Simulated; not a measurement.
## Relaxing an invented Hf3SnS4 structure

The calculation used DFT PBE, scalar-relativistic, plane waves, PAW. Cutoff 420 eV, Gaussian smearing, Γ-centred meshes. Cell and atoms relax first on a coarse mesh, the cell is then made exact in the group found at 0.06 to 0.08 Å, and last on a converged mesh; the steps can't lower the symmetry of their start. No spin polarisation.

The guess for Hf3SnS4 was proposed by analogy with related compounds (P3m1, No. 156). Its size is a guess.

```
Hf Sn S
1.0
     3.65000    0.00000    0.00000
    -1.82500    3.16099    0.00000
     0.00000    0.00000   15.40000
Hf Sn S
3 1 4
Direct
  0.66667 0.33333 0.00000
  0.33333 0.66667 0.37700
  0.33333 0.66667 0.62300
  0.00000 0.00000 0.50000
  0.00000 0.00000 0.90600
  0.33333 0.66667 0.09400
  0.66667 0.33333 0.28200
  0.66667 0.33333 0.71800
```

Energies over the elements count from the elements' standard structures at the same level, with no fitted energy shifts. The references include grey tin.

Problem. Where does the relaxation end?

Solution. The symmetry stays P3m1 (No. 156). The volume per atom grows by 13.5 %, from 22.2 to 25.2 Å³. The shortest distance goes from 2.56 Å (Hf–S) to 2.51 Å (Hf–S). The ratio c/a of the conventional cell changes by a factor of 1.16. Conventional cell: a = 3.622 Å, c = 17.749 Å. Around Hf on its first site lie 6 S at 2.55 Å; Hf on its second site is surrounded by 3 S at 2.51 Å and 3 Sn at 3.03 Å; Hf on its third site is surrounded by 3 S at 2.51 Å and 3 Sn at 3.03 Å; around Sn lie 6 Hf at 3.03 Å; S on its first site has 3 Hf at 2.55 Å; 3 more sites not described.

```
Hf Sn S
1.0
     3.62224    0.00000    0.00000
    -1.81112    3.13695    0.00000
     0.00000    0.00000   17.74900
Hf Sn S
3 1 4
Direct
  0.66667 0.33333 0.00155
  0.33333 0.66667 0.37532
  0.33333 0.66667 0.62284
  0.00000 0.00000 0.49909
  0.00000 0.00000 0.91917
  0.33333 0.66667 0.08387
  0.66667 0.33333 0.29760
  0.66667 0.33333 0.70055
```

Problem. Give its energy and gap.

Solution. The formation energy is −1.21 eV/atom. The gap on the 12×12×2 mesh of the 8-atom cell is 0 eV (a metal).

It lies below the elements, which doesn't yet make it stable against other compounds or structures.

The last run used Gaussian smearing of 0.10 eV. No dispersion correction is applied, so the spacing and binding between layers, chains or molecules are poorly described. Spin–orbit coupling, which can matter for Hf, is left out. The reference form of S is held partly by dispersion forces, which this level lacks. A later test with randomly moved atoms came back to the same energy, though modes that don't fit the test's cell weren't probed.

Timing: of two of the runs behind this (PBE cell relaxation; inputs of 8 atoms), the shorter took 73 s of wall time and the longer 7.4 min, on one thread of Intel Xeon at 2.7 GHz. Launch command: `dft run input.yaml --threads 1 --pin off --max-ram 2560MiB --backend cpu --events-out ev --progress --plain --runs-dir out`. The hosts were shared with other jobs. The program was a development build.
